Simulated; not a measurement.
## Step by step: AgBr, relaxation of cell and atoms

Level of theory: DFT, PBE, PAW with the program's default frozen-core files, scalar-relativistic.

Command: `dft run input.yaml --threads 1 --pin off --max-ram 2048MiB --backend cpu --events-out ev --progress --plain --runs-dir out` The run took 22 s on 1 thread of Arm Neoverse V1, on a shared host, peak memory 0.37 GiB.

```yaml
crystal:
  lattice:
    - [0.0, 2.6232327377, 2.6232327377]
    - [2.6232327377, 0.0, 2.6232327377]
    - [2.6232327377, 2.6232327377, 0.0]
  atoms:
    - { symbol: Ag, position: [0.0, 0.0, 0.0] }
    - { symbol: Br, position: [0.5, 0.5, 0.5] }
kpoints:
  mp_grid: { grid: [13, 13, 13] }
scf:
  occupations: { method: fermi_dirac, width: 0.03 }
hamiltonian:
  xc: pbe
  pseudopotentials: { kind: paw }
output:
  forces: true
  stress: true
relax:
  f_tol: 0.005
  max_steps: 80
  cell: {}
```

The cell is built from the rocksalt type as a first guess.

The cutoff is 420 eV; energies and pressures of the walk include the program's estimate of the Pulay term.

Each frame lists the cell vectors (Å), then Cartesian positions (Å); symmetry keeps all forces zero. Free energies count from the first step, -10373.4643 eV.

The walk took 8 evaluations in all; steps that aren't listed are left out.

Step 1: E = 0.0 meV, P = 29.49 GPa

```
cell 0.0000 2.6232 2.6232 2.6232 0.0000 2.6232 2.6232 2.6232 0.0000
Ag    0.0000    0.0000    0.0000
Br    2.6232    2.6232    2.6232
```

Step 2:

```
cell 0.0000 2.7511 2.7511 2.7511 0.0000 2.7511 2.7511 2.7511 0.0000
Ag    0.0000    0.0000    0.0000
Br    2.7511    2.7511    2.7511
```

Step 3: E = -857.1 meV, P = 3.73 GPa

```
cell 0.0000 2.8436 2.8436 2.8436 0.0000 2.8436 2.8436 2.8436 0.0000
Ag    0.0000    0.0000    0.0000
Br    2.8436    2.8436    2.8436
```

Step 4: E = -892.6 meV, P = 0.05 GPa

```
cell 0.0000 2.9087 2.9087 2.9087 0.0000 2.9087 2.9087 2.9087 0.0000
Ag    0.0000    0.0000    0.0000
Br    2.9087    2.9087    2.9087
```

Step 5: E = -901.1 meV, P = 0.48 GPa (the cell of the step before, solved again on a basis chosen afresh, hence the jump)

Give the energy, pressure of step 2.

E = -664.0 meV, P = 11.25 GPa
```
Ag    0.0000    0.0000    0.0000
Br    2.7511    2.7511    2.7511
```

How does the relaxation end?

It converges, with a = 5.841 Å, b = 5.841 Å, c = 5.841 Å, α = 90.00°, β = 90.00°, γ = 90.00° (conventional cell, space group Fm-3m). The last solve (on a basis chosen afresh for the final cell, so its energy is not quite comparable) gives E = -902.0 meV, P = 0.00 GPa:
```
cell 0.0000 2.9204 2.9204 2.9204 0.0000 2.9204 2.9204 2.9204 0.0000
Ag    0.0000    0.0000    0.0000
Br    2.9204    2.9204    2.9204
```
